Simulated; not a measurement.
Level of theory: DFT PBE, scalar-relativistic, plane waves, PAW. Cutoff 420 eV, Γ-centred meshes of about 0.25 Å⁻¹ or finer for metals and 0.3 Å⁻¹ for insulators (2π included), Gaussian smearing. No spin polarisation.

These are static total energies at zero pressure.

Two forms of La₄LuF₃ were relaxed alike.

1.

```
La Lu F
1.0
     3.89243    0.00000    0.00000
    -1.94621    3.37094    0.00000
     0.00000    0.00000   14.68153
La Lu F
4 1 3
Cartesian
  0.0000 2.2473 8.8396
  1.9462 1.1236 5.8419
  0.0000 2.2473 2.8344
  1.9462 1.1236 11.8472
  0.0000 0.0000 0.0000
  0.0000 0.0000 10.1614
  0.0000 0.0000 7.3408
  0.0000 0.0000 4.5201
```

2.

```
La Lu F
1.0
     3.98927    0.00000    0.00000
    -1.99464    3.45481    0.00000
     0.00000    0.00000   16.19610
La Lu F
4 1 3
Direct
  0.00000 0.00000 0.00923
  0.00000 0.00000 0.43464
  0.33333 0.66667 0.62850
  0.33333 0.66667 0.20231
  0.00000 0.00000 0.79684
  0.00000 0.00000 0.27965
  0.33333 0.66667 0.04408
  0.33333 0.66667 0.36476
```

Task: Which form is favoured at zero pressure, and by what margin per atom?

Result: They are level within the accuracy (5 meV/atom apart, with cell 2 the lower in these runs). Cell 1 has space group P-3m1 (No. 164), 24.1 Å³/atom and no gap on its mesh; cell 2 has space group P3m1 (No. 156), 27.9 Å³/atom and no gap. Counting F atoms around La and Lu (those within 1.25 times the shortest such distance or 1.15 times the sum of covalent radii; the shortest distance is added where it is long for a bond; a slash parts the counts of unlike sites), cell 1 has La 3/6, Lu 2 from 4.5 Å and cell 2 has La 1 from 4.3 Å/3/4/5, Lu 3 from 4.6 Å. In cell 1, La on its first site is surrounded by 6 F at 2.61–2.70 Å; Lu is surrounded by 6 La at 3.62 Å, 6 Lu at 3.89 Å and 2 F at 4.52 Å; F on a site of symmetry 3m has 3 La at 2.61 Å, 3 La at 2.81 Å, 1 F at 2.82 Å, 6 F at 3.89 Å and 1 Lu at 4.52 Å; 2 more sites not described. In cell 2, around La on its first site lie 3 F at 2.37 Å and 1 Lu at 3.44 Å; around Lu lie 4 La at 3.44–3.57 Å and 6 Lu at 3.99 Å; around F on its first site lie 4 La at 2.51–2.62 Å and 3 F at 2.68 Å; 5 more sites not described. Both come from trial cells of a structure search.

For metals, differences of a few meV/atom aren't resolved. Cells relaxed within their symmetry can be saddle points.

Of two of the runs behind this (PBE cell relaxation; inputs of 8 atoms), the shorter took 8.6 min of wall time and the longer 13 min, on one thread of Intel Xeon at 2.5 GHz (Skylake/Cascade Lake). Launch command: `dft run input.yaml --threads 1 --pin off --max-ram 2560MiB --backend cpu --events-out ev --progress --plain --runs-dir out`. The hosts were shared, and the program was a development build.
